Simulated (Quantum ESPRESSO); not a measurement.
# CuF2 in Quantum ESPRESSO: the effect of functional

The system is CuF2.

```
CELL_PARAMETERS angstrom
2.59395 -1.59014 0.00000
2.59395 1.59014 0.00000
-0.00255 0.00000 3.65801
ATOMIC_POSITIONS crystal
Cu 0.00000 0.00000 0.00000
F 0.68790 0.68790 0.28890
F 0.31210 0.31210 0.71110
```

The cell comes from a database or a generator and needn't be the stable form of this composition.

Alike in all runs:

- Program: Quantum ESPRESSO 7.5
- Task: single point
- Potentials or basis: unnamed-code NC SR PBE
- Cutoff: 1320 eV
- Density cutoff: 5279 eV
- k mesh: 7 × 7 × 5
- Occupations: gaussian, width 0.05 eV
- Spin: collinear spin, ferromagnetic start
- Starting moments: [1.0, 0.0, 0.0] μB
- Hubbard terms: Cu d U = 3 eV

**Question.** One run gave: gap on the mesh 0.86 eV; pressure 8.9 GPa; largest force 1.62 eV/Å. Which functional did it use?
A. PBE
B. LDA
C. PW91
D. RPBE
E. PBEsol

**Answer.** C.

```csv
functional,gap on the mesh (eV),pressure (GPa),largest force (eV/Å)
LDA,0.41,-4.2,1.80
PBEsol,0.69,2.7,1.70
PBE,0.86,9.8,1.60
revPBE,0.92,14.2,1.57
RPBE,0.94,15.8,1.56
PW91,0.86,8.9,1.62
```

Caveats: an odd mesh through Γ misses points on the zone boundary, where band edges often lie; a cell with one magnetic atom can't hold antiferromagnetic order, which such compounds often take; the potentials were made for another functional, which shifts forces and pressure (some runs); forces of over 1 eV/Å show positions far from the minimum, so gaps and moduli don't describe the material at rest (some runs).

Wall times with 3 atoms in the input: PBE+U single point, 2.8 min; PBEsol+U single point, 2.8 min; revPBE+U single point, 2.8 min; RPBE+U single point, 2.8 min; LDA+U single point, 2.8 min; PW91+U single point, 3.1 min. They ran on 2 MPI ranks of Arm Neoverse N1. The times give a sense of scale, and aren't a controlled comparison. The hosts were shared with other jobs, which can slow a run.
